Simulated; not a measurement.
An input:

```yaml
crystal:
  lattice:
    - [3.1792646675, 0.0, 0.0]
    - [-1.5896323337, 2.7533239674, 0.0]
    - [0.0, 0.0, 5.1568903974]
  atoms:
    - { symbol: Mg, position: [0.3333333333, 0.6666666667, 0.25] }
    - { symbol: Mg, position: [0.6666666667, 0.3333333333, 0.75] }
hamiltonian:
  xc: r2scan
  pseudopotentials:
    kind: paw
    paw:
      Mg: "pseudopotentials/Mg.paw"
basis:
  ecutwfc: 500
  fft_grid_basis: typed
kpoints:
  mp_grid: { grid: [12, 12, 7], shift: [0, 0, 0] }
magnetization:
  spin_polarized: false
scf:
  occupations: { method: fermi_dirac, width: 0.1 }
  lower_state_search: "off"
output:
  stress: true
```

Output

```
Engine: dft, aarch64-unknown-linux-gnu
Pseudopotentials: kind: paw
Pseudopotential: Mg, paw, valence charge 10, recommended cutoff 500 eV (meta_gga) 
Functional definition: r2SCAN
  parameter k0 = 0.174
  parameter k1 = 0.065
  parameter a1 = 4.9479
  exchange = r2scan_x(k0 = k0, k1 = k1, a1 = a1)
  correlation = r2scan_c
Crystal: 2 atoms, lattice volume = 45.141 Å³
Basis set: ecut = 500 eV, 1105 PW (Γ), exchange–correlation on 96×96×160 points (64 copies of the dense FFT grid, shifted against one another)
Bands: 14, of which v1, the nominal top of the filled ones, is band 10 counted from 1 (9 counted from 0)
Symmetry: 24 space group operations
Space group: P63/mmc (ITA 194), of the structure as read, at distance tolerance 3.6e-5 Å
k-points: 76 of 1008
Non-local potential: Mg, projectors of the file, l = 0: 3, l = 1: 2, l = 2: 1
PAW form: soft (Blöchl's): semilocal exchange-correlation on the pseudo side does not see the compensation charge
PAW frozen core: Mg, regenerated for the run's functional (the file was generated under x = pbe(κ = 0.804, μ = 0.2195149727645171), c = pbe(β = 0.06672455060314922))
PAW one-centre angular grid: Mg, 302 points (default); XC on 224 Gauss nodes
Initial density: superposition of atomic densities (neutral atoms: chi_scale 0, normalization atom), corrected by the library's trained network
Initial wavefunctions: pseudopotential atomic-orbital guess
Functional: x = r2scan, c = r2scan; τ floored in thin density (d = 2e-4 eV/Å³)
SCF iter   1: F=-3852.819947 eV  HF=-3852.817815 eV  |F-HF|=2.13e-3  |Δ(HF+E_count)|=         —  Δρ=7.51e-3  dr2=8.19e-3  dr2_τ=6.50e-4  ethr=1.77e-3  ⟨swp⟩=5.0  Hψ=6059  notcnv=0
SCF iter   2: F=-3852.825995 eV  HF=-3852.825667 eV  |F-HF|=3.28e-4  |Δ(HF+E_count)|=   7.85e-3  Δρ=3.11e-3  dr2=1.98e-3  dr2_τ=5.85e-5  ethr=4.10e-5  ⟨swp⟩=2.0  Hψ=3040  notcnv=0
SCF iter   3: F=-3852.826362 eV  HF=-3852.826289 eV  |F-HF|=7.31e-5  |Δ(HF+E_count)|=   6.22e-4  Δρ=6.72e-4  dr2=1.31e-4  dr2_τ=4.09e-6  ethr=9.90e-6  ⟨swp⟩=2.6  Hψ=2093  notcnv=0
SCF iter   4: F=-3852.826366 eV  HF=-3852.826365 eV  |F-HF|=6.53e-7  |Δ(HF+E_count)|=   7.70e-5  Δρ=4.28e-5  dr2=7.04e-7  dr2_τ=2.95e-8  ethr=6.57e-7  ⟨swp⟩=1.9  Hψ=1534  notcnv=0
SCF iter   5: F=-3852.826366 eV  HF=-3852.826366 eV  |F-HF|=7.54e-9  |Δ(HF+E_count)|=   6.57e-7  Δρ=5.86e-6  dr2=1.18e-8  dr2_τ=5.89e-10  ethr=3.52e-9  ⟨swp⟩=2.8  Hψ=1831  notcnv=0
SCF iter   6: F=-3852.826366 eV  HF=-3852.826366 eV  |F-HF|=6.37e-12  |Δ(HF+E_count)|=   1.11e-8  Δρ=4.26e-7  dr2=1.09e-10  dr2_τ=3.99e-12  ethr=5.88e-11  ⟨swp⟩=2.0  Hψ=3700  notcnv=0
SCF 1 converged in 6 iterations: F = -3852.826366 eV  dr2 = 1.09e-10
SCF converged after 6 iterations
Free energy (F): -3852.826366 eV
Harris-Foulkes:  -3852.826366 eV  (|F-HF|=6.37e-12)
Internal energy: -3852.803302 eV  (E = F + TS)
E sigma→0 (E₀):  -3852.814834 eV
Entropy (-TS):   -0.023064 eV (-11.532 meV/atom)
Fermi energy:    5.770302 eV
--- Per-component energies (eV) ---
  E_band       = -740.398135
  E_kinetic    = 148.787516
  E_local      = -3230.088144  (includes V_loc(G=0)·N_el)
  E_nonlocal   = 191.733378
  E_hartree    = 1153.759077
  E_xc         = -52.857817
  E_vxc        = -76.730981  (∫ρ·V_xc dr)
  E_paw        = -592.485840  (= ΣΔE_a)
  E_vpaw       = -86.618591  (= ΣTr[D̂ρ^β])
  E_aug_tail   = -0.000003  (compensation charges beyond the density's cutoff)
  E_vtau       = 5.000354  (kinetic-family band-sum trace: ∫τ·v_τ [+ j·A + Jᵃ·Aᵃ] dr)
  E_ewald      = -1471.599053
  E_core_change = -0.052416  (= ΣΔE_core)
  E_smearing   = -0.023064  (= −TS)
  E_closure    = -0.000000  (closes the sum)
  Σ components = -3852.826366   (vs F -3852.826366, Δ=0.00e0)
--- Stress (GPa, compression-positive) ---
        0.277722      -0.000000       0.000000
       -0.000000       0.277722       0.000000
        0.000000       0.000000      -0.521412
  P = ⅓ Tr σ = 0.0113 GPa (0.113 kbar)
```

Launched by

```sh
dft run input.yaml --threads 2 --pin off --max-ram 5120MiB --backend cpu --events-out ev --progress --plain --runs-dir out
```

On 2 threads of Arm Neoverse V2 (shared host) this took about 2.6 s of wall time and 5 s of CPU time, with 0.41 GiB at the peak.
